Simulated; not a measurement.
# Structure optimisation: chromium, simple cubic

Theory: DFT, revPBE, plane waves (420 eV) with PAW, scalar-relativistic. The PAW files were generated under PBE, with cores re-solved for the functional.

k-point mesh 13×13×13, Fermi-Dirac smearing 0.05 eV, starting moments 1.50 μB. Cell and atoms relax.

Starting structure:

```yaml
crystal:
  lattice:
    - [2.3484326893, 0.0, 0.0]
    - [0.0, 2.3484326893, 0.0]
    - [0.0, 0.0, 2.3484326893]
  atoms:
    - { symbol: Cr, position: [0.0, 0.0, 0.0], spin: 1.5 }
hamiltonian:
  xc: revpbe
  pseudopotentials:
    kind: paw
    paw:
      Cr: "pseudopotentials/Cr.paw"
basis:
  ecutwfc: 420
  fft_grid_basis: typed
kpoints:
  mp_grid: { grid: [13, 13, 13], shift: [0, 0, 0] }
magnetization:
  spin_polarized: true
scf:
  occupations: { method: fermi_dirac, width: 0.05 }
relax:
  max_steps: 60
  f_tol: 0.01
  cell: {}
```

Problem. What cell does the relaxation end in?

Solution. Pm-3m with a = 2.351 Å; 12.99 Å³ per atom against 12.95 at the start (0.3 %).

Problem. How much energy does the relaxation gain?

Solution. 0.1 meV per atom.

Path of the relaxation (the plane waves are chosen anew near the end, which can shift the energy a little):

```
step  E − E(final) (meV/atom)  V (Å³/atom)  P (GPa)  max force (eV/Å)
   0                     0.06       12.952     0.52             0.000
   1                     0.02       12.976     0.18             0.000
   2                     0.02       12.989     0.00             0.000
   3                     0.00       12.989     0.00             0.000
```

Problem. Which magnetic state does it end in?

Solution. non-magnetic.

The revPBE relaxation behind this took 5.7 s of wall time on 2 threads of Arm Neoverse V1. The host was shared, so the time is rough. The program was a development build.
